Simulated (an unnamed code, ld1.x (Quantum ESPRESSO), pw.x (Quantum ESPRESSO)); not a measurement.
# Equation-of-state test of one PAW potential (Co (Z = 27))

- Element: cobalt (Co)
- Generator: ld1.x (Quantum ESPRESSO) 7.5
- Type: PAW
- Functional: PBE
- Relativity: scalar-relativistic
- Frozen core: [Ne]
- Valence charge: 17
- Reference configuration: 3s2 3p6 3d7 4s2 4p0
- Partial waves: 3s (bound): rcut 1.05, rcutus 1.10 bohr; 4s (bound): rcut 1.05, rcutus 1.10 bohr; 3p (bound): rcut 1.15, rcutus 1.56 bohr; 4p (bound, empty): rcut 1.15, rcutus 1.56 bohr; 3d (bound): rcut 1.30, rcutus 1.55 bohr; 3d channel at 2.1 Ry: rcut 1.30, rcutus 1.55 bohr
- Local potential: all-electron potential smoothed inside 1.45 bohr (lloc = -1)
- Core correction: Bessel-smoothed model core inside 0.55 bohr
- Augmentation charge: PSQ, inside the norm-conserving radii

Atomic tests: cutoffs needed: 50 Ry and 90 Ry (the cutoffs (Ry, on a coarse ladder) from which the occupation-weighted sum of valence levels, in a spherical-Bessel basis at the reference potential, stays within 10 and 1 mRy of its value at 400 Ry); ghost test: no extra level below or beside the all-electron valence levels (s, p, d, f tested) (spherical-Bessel basis up to 400 Ry, 20 bohr box); configuration tests: 3 of 7 tests not solved or not reliable.

Crystal test: fcc Co in pw.x 7.5, no spin, 16³ k-points, Fermi–Dirac smearing 0.01 Ry, cutoffs 110/880 Ry. The reference is all-electron LAPW (unnamed code) with the same functional, mesh and smearing; V0 and B0 come from Birch–Murnaghan fits to the pressures at five volumes. Errors are pseudo minus all-electron; Δ is the rms difference of the E(V) curves that follow from these fits, minima aligned, over ±6 % about the mean V0. Mesh and smearing are coarse, so the numbers serve the comparison and aren't converged zero-temperature values; the lattice is a test structure that the element need not adopt. Spin polarisation and strong correlation are left out, which matters for this element.

```csv
V (Å³/atom),P all-electron (GPa),P pseudo (GPa)
9.863,13.76,10.72
10.122,6.11,3.38
10.382,-0.50,-2.98
10.642,-6.23,-8.47
10.901,-11.17,-13.22
```

All-electron: a0 = 3.461 Å (V0 = 10.36 Å³/atom), B0 = 248.3 GPa.

Pseudopotential: mean pressure error (GPa): -2.51; a0 (Å): 3.449; a0 error (%): -0.34; B0 error (%): +0.8; Δ (meV/atom): 5.8. Atomic configuration tests: 3 of 7 tests not solved or not reliable.

Question: At the middle volume, how do free energy and pressure move when the wave cutoff is lowered (ecutrho held at 880 Ry)?

Answer:

```json
{"cutoff (Ry)": "50", "shift of F (meV/atom)": "+333.9", "shift of P (GPa)": "-12.27"}
{"cutoff (Ry)": "66", "shift of F (meV/atom)": "+77.8", "shift of P (GPa)": "-3.91"}
{"cutoff (Ry)": "88", "shift of F (meV/atom)": "+14.8", "shift of P (GPa)": "+0.18"}
```

Input at the middle volume:

```
&control
  calculation='scf', prefix='x', pseudo_dir='./', outdir='./tmp', tstress=.true., disk_io='none'
/
&system
  ibrav=0, nat=1, ntyp=1, ecutwfc=110, ecutrho=880, nbnd=17,
  occupations='smearing', smearing='fd', degauss=0.01
/
&electrons
  conv_thr=1e-09, mixing_beta=0.4, electron_maxstep=70
/
ATOMIC_SPECIES
Co 1.0 Co.UPF
CELL_PARAMETERS angstrom
  0.00000000 1.73147813 1.73147813
  1.73147813 0.00000000 1.73147813
  1.73147813 1.73147813 0.00000000
ATOMIC_POSITIONS crystal
Co 0.0000 0.0000 0.0000
K_POINTS automatic
16 16 16 0 0 0
```

```bash
pw.x < Co.scf.in > Co.scf.out
```

Lines of the output:

```
Message from routine setup:
     using ibrav=0 with symmetry is DISCOURAGED, use correct ibrav instead
     lattice parameter (alat)  =       4.6273  a.u.
     unit-cell volume          =      70.0612 (a.u.)^3
     number of electrons       =        17.00
     number of Kohn-Sham states=           17
     kinetic-energy cutoff     =     110.0000  Ry
     charge density cutoff     =     880.0000  Ry
     scf convergence threshold =      1.0E-09
     Exchange-correlation= SLA  PW   PBX  PBC
     number of k points=   145  Fermi-Dirac smearing, width (Ry)=  0.0100
     iteration #  1     ecut=   110.00 Ry     beta= 0.40
     total energy              =    -376.70655350 Ry
     estimated scf accuracy    <       0.18404142 Ry
     iteration #  2     ecut=   110.00 Ry     beta= 0.40
     total energy              =    -376.71248002 Ry
     estimated scf accuracy    <       0.02498055 Ry
     iteration #  3     ecut=   110.00 Ry     beta= 0.40
     total energy              =    -376.71611908 Ry
     estimated scf accuracy    <       0.03465359 Ry
     iteration #  4     ecut=   110.00 Ry     beta= 0.40
     total energy              =    -376.71753676 Ry
     estimated scf accuracy    <       0.00025225 Ry
     iteration #  5     ecut=   110.00 Ry     beta= 0.40
     c_bands:  1 eigenvalues not converged
     total energy              =    -376.71774615 Ry
     estimated scf accuracy    <       0.00004354 Ry
     iteration #  6     ecut=   110.00 Ry     beta= 0.40
     total energy              =    -376.71778321 Ry
     estimated scf accuracy    <       0.00004155 Ry
     iteration #  7     ecut=   110.00 Ry     beta= 0.40
     total energy              =    -376.71780756 Ry
     estimated scf accuracy    <       0.00001679 Ry
     iteration #  8     ecut=   110.00 Ry     beta= 0.40
     total energy              =    -376.71783705 Ry
     estimated scf accuracy    <       0.00004621 Ry
     iteration #  9     ecut=   110.00 Ry     beta= 0.40
     total energy              =    -376.71782147 Ry
     estimated scf accuracy    <       0.00018066 Ry
     iteration # 10     ecut=   110.00 Ry     beta= 0.40
     total energy              =    -376.71778407 Ry
     estimated scf accuracy    <       0.00010531 Ry
     iteration # 11     ecut=   110.00 Ry     beta= 0.40
     total energy              =    -376.71779987 Ry
     estimated scf accuracy    <       0.00000087 Ry
     iteration # 12     ecut=   110.00 Ry     beta= 0.40
     total energy              =    -376.71779327 Ry
     estimated scf accuracy    <       0.00005052 Ry
     iteration # 13     ecut=   110.00 Ry     beta= 0.40
     total energy              =    -376.71779772 Ry
     estimated scf accuracy    <       0.00000012 Ry
     iteration # 14     ecut=   110.00 Ry     beta= 0.40
     total energy              =    -376.71779761 Ry
     estimated scf accuracy    <       0.00000062 Ry
     iteration # 15     ecut=   110.00 Ry     beta= 0.40
     total energy              =    -376.71779767 Ry
     estimated scf accuracy    <          1.6E-09 Ry
     iteration # 16     ecut=   110.00 Ry     beta= 0.40
     total energy              =    -376.71779767 Ry
     estimated scf accuracy    <          1.1E-09 Ry
     iteration # 17     ecut=   110.00 Ry     beta= 0.40
     the Fermi energy is    19.6114 ev
!    total energy              =    -376.71779767 Ry
     estimated scf accuracy    <          3.8E-10 Ry
     smearing contrib. (-TS)   =      -0.01011563 Ry
     The total energy is F=E-TS. E is the sum of the following terms:
     one-electron contribution =    -136.69745972 Ry
     hartree contribution      =      80.31746886 Ry
     xc contribution           =     -41.13963827 Ry
     ewald contribution        =    -202.47818771 Ry
     one-center paw contrib.   =     -76.70986519 Ry
     convergence has been achieved in  17 iterations
          total   stress  (Ry/bohr**3)                   (kbar)     P=      -29.78
     Message from routine punch:
     Nothing written, as per user request (disk_io='none')
```

The run at the middle volume (145 k-points, 17 iterations) took about 78 s on one core of a shared host (Neoverse-V1, 32 threads, 247 GiB, load 17).
